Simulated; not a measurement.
Single sheet of Mn2NF2 (a trial structure of the M2XT2 fcc type):

```
Mn N F
1.0
     3.01835    0.00000    0.00000
    -1.50918    2.61397    0.00000
     0.00000    0.00000   34.00000
Mn N F
2 1 2
Cartesian
  0.0000 1.7426 18.1290
  1.5092 0.8713 15.8710
  0.0000 0.0000 17.0000
  1.5092 0.8713 19.3025
  0.0000 1.7426 14.6975
```

All numbers below come from an electronic-structure code, DFT PBE+D3(BJ), scalar-relativistic, plane waves, PAW. Plane waves to 420 eV, a k mesh through Γ of 12×12×1 on the computed 10-atom cell and Gaussian smearing (0.10 eV); collinear spin from starting moments 3.58 3.58 0 0 0 3.58 3.58 0 0 0 μB. No periodic images along c.

Two copies are stacked at this cell; shifts count in fractions of a and b, turns are about the origin, and heights relax. Binding counts from two free sheets, negative where bound; one atom of each layer keeps its place in the plane.

Q: Order the stackings from most to least strongly bound.
A. Upper layer shifted by (0.333, 0.667)
B. Upper layer turned by 180 degrees and shifted by (0.333, 0.667)
C. Upper layer shifted by (0, 0)
D. Upper layer shifted by (0.667, 0.333)
E. Upper layer shifted by (0.5, 0)
F. Upper layer turned by 180 degrees and shifted by (0, 0)
G. Upper layer turned by 180 degrees and shifted by (0.667, 0.333)

A: C (-13.9 meV/Å²), B (-13.5 meV/Å²), G (-13.5 meV/Å²), D (-13.1 meV/Å²), E (-11.2 meV/Å²), A (-10.0 meV/Å²), F (-10.0 meV/Å²).

Moments started parallel, and an antiferromagnetic order may lie lower. An atom lies near a switch of its D3 coefficient C6 between reference coordination numbers, so the dispersion energy changes steeply there and can make or shift the minimum. Semilocal functionals without U can misjudge the magnetic state of such a slab.

Wall-clock times, where recorded: PBE+D3(BJ) cell relaxation (5 atoms), 24 s; PBE+D3(BJ) relaxation (7 runs, 10 atoms), 4.7 to 10 min each. They ran on 4 threads of Intel Xeon Platinum 8259CL (Skylake/Cascade Lake). Launch command: `dft run input.yaml --threads 4 --pin off --max-ram 10240MiB --backend cpu --events-out ev --progress --plain --runs-dir out`. Each time covers all that its run computed. The hosts were shared, so the times are rough. The program was a development build.
